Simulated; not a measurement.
System: NiF$_{2}$, 6 atoms in the cell.

```
Ni F
1.0
     4.65000    0.00000    0.00000
     0.00000    4.65000    0.00000
     0.00000    0.00000    3.08400
Ni F
2 4
Direct
  0.00000 0.00000 0.00000
  0.50000 0.50000 0.50000
  0.30400 0.30400 0.00000
  0.69600 0.69600 0.00000
  0.80400 0.19600 0.50000
  0.19600 0.80400 0.50000
```

These are results of a development build, PBE, plane waves, PAW datasets (generated soft set 1), not measurements.

Cutoff 420 eV; k-mesh 4×4×6 Γ-centred; Fermi–Dirac smearing of 0.05 eV; starting moments Ni1 2, Ni2 -2 μB.

As given, the pressure is 4.05 GPa.

| atom | Fx (eV/Å) | Fy (eV/Å) | Fz (eV/Å) | moment (μB) |
| --- | --- | --- | --- | --- |
| Ni1 | 0.000 | 0.000 | 0.000 | 1.60 |
| Ni2 | 0.000 | 0.000 | 0.000 | -1.60 |
| F3 | -0.057 | -0.057 | 0.000 | -0.04 |
| F4 | 0.057 | 0.057 | 0.000 | -0.04 |
| F5 | -0.057 | 0.057 | 0.000 | 0.04 |
| F6 | 0.057 | -0.057 | 0.000 | 0.04 |
Site moments are counted near each atom and needn't add up to the net moment.

Q: The cell is scaled to 98 % of its volume at fixed fractional coordinates. What happens?

A: The pressure goes up by 2.77 GPa to 6.82 GPa, a clamped-ion bulk modulus of about 137 GPa at this volume, and the free energy changes by +7.5 meV/atom.

```tsv
atom	Fx (eV/Å)	Fy (eV/Å)	Fz (eV/Å)	moment (μB)
Ni1	0.000	0.000	0.000	1.59
Ni2	0.000	0.000	0.000	-1.59
F3	-0.086	-0.086	0.000	-0.04
F4	0.086	0.086	0.000	-0.04
F5	-0.086	0.086	0.000	0.04
F6	0.086	-0.086	0.000	0.04
```
Site moments are counted near each atom and needn't add up to the net moment.

The stress includes the program's correction for the finite plane-wave basis.

The k-mesh is modest, so these values aren't fully converged in k. One magnetic order was tried; another may lie lower.
